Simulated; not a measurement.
Trial structures of Ge2Sb2Se: starts and ends

Computed with DFT PBE, scalar-relativistic, plane waves, PAW. Settings: cutoff 420 eV, Γ-centred meshes spaced at most about 0.3 Å⁻¹, and about 0.25 Å⁻¹ or finer for metals (2π included), Gaussian smearing. No spin polarisation in the final relaxations.

Each guess was relaxed in cell and atoms at zero pressure, within the symmetry of its start. These are static total energies at zero pressure. Coordination counts Ge or Sb atoms around Se (for each partner element, those within 1.25 times its shortest distance or 1.15 times the sum of covalent radii, where it is the nearest in units of that sum or under 1.3; the shortest distance is added where it exceeds 1.18 times the sum of covalent radii).

| guess | made from | start group | V start (Å³/atom) | end group | V end (Å³/atom) | coordination at the end | gap on mesh (eV) | E over the lowest end (meV/atom) |
| --- | --- | --- | --- | --- | --- | --- | --- | --- |
| 1 | La2CdNi2 type | Cmmm | 27.5 | Cmmm | 24.2 | Se 8 from 2.9 Å | 0 | 122 |
| 2 | random cell | P-3m1 | 26.9 | ? | ? | ? | ? | ? |
| 3 | YbZn2As2 type | P-3m1 | 26.7 | P-3m1 | 24.8 | Se 6 from 2.9 Å | 0 | 0 |
| 4 | random cell | P4/mmm | 24.7 | P4/mmm | 28.7 | Se 2 | 0 | 66 |
| 5 | random cell | P-6m2 | 27.4 | P-6m2 | 28.8 | Se 3 | 0 | 199 |
| 6 | NdSi2Ir2 type | I4/mmm | 24.9 | I4/mmm | 26.2 | Se 2 | 0 | 138 |

Guess 2 as it starts:

```cif
data_structure
_symmetry_space_group_name_H-M 'P-3m1'
_symmetry_Int_Tables_number 164
_cell_length_a 4.4172
_cell_length_b 4.4172
_cell_length_c 7.9582
_cell_angle_alpha 90.000
_cell_angle_beta 90.000
_cell_angle_gamma 120.000
_cell_volume 134.47
loop_
_atom_site_label
_atom_site_type_symbol
_atom_site_symmetry_multiplicity
_atom_site_Wyckoff_symbol
_atom_site_fract_x
_atom_site_fract_y
_atom_site_fract_z
_atom_site_occupancy
Ge1 Ge 2 c 0.00000 0.00000 0.27953 1
Sb1 Sb 2 d 0.33333 0.66667 0.19662 1
Se1 Se 1 b 0.00000 0.00000 0.50000 1
```

**Question.** Fill in the missing row: what does this guess relax into, and where does it rank?

**Answer.** It ends in space group P-3m1 (No. 164), with a = 4.274 Å, c = 9.605 Å, 30.4 Å³/atom and no gap. It lies 74 meV/atom over the lowest end, above guess 4 and below guess 1. Counting Ge or Sb atoms around Se, this end has Se 2 and the lowest (guess 3) has Se 6 from 2.9 Å.

```
CELL_PARAMETERS angstrom
4.27384 0.00000 0.00000
-2.13692 3.70126 0.00000
0.00000 0.00000 9.60450
ATOMIC_POSITIONS crystal
Ge 0.00000 0.00000 0.25000
Ge 0.00000 0.00000 0.75000
Sb 0.33333 0.66667 0.11997
Sb 0.66667 0.33333 0.88003
Se 0.00000 0.00000 0.50000
```

Energies over the elements count from the elements' standard structures at the same level, with no fitted energy shifts.

**Question.** Is the lowest end bound against the elements?

**Answer.** No: its formation energy is +0.10 eV/atom. It can't be a ground state, since the elements alone are lower.

The k mesh leaves some 4 meV/atom of noise in the energy of each metallic cell. No dispersion correction is applied, so the spacing and binding between layers, chains or molecules are poorly described (P-6m2), and this can change margins and order among such cells. Spin–orbit coupling, which can matter for Sb, is left out. The reference form of Se is held partly by dispersion forces, which this level lacks. Cells relaxed within their symmetry can be saddle points. A lower structure may well exist outside this small set. Some types were kept out of the candidates beforehand, so the set may lack a known form.

Run times: 4 of the runs behind this (PBE cell relaxation; inputs of 5 atoms) took 3.6 to 6.6 min of wall time each, on one thread of Intel Xeon Platinum 8259CL (Skylake/Cascade Lake). Launch command: `dft run input.yaml --threads 1 --pin off --max-ram 2560MiB --backend cpu --events-out ev --progress --plain --runs-dir out`. The hosts were shared with other jobs. The program was a development build.
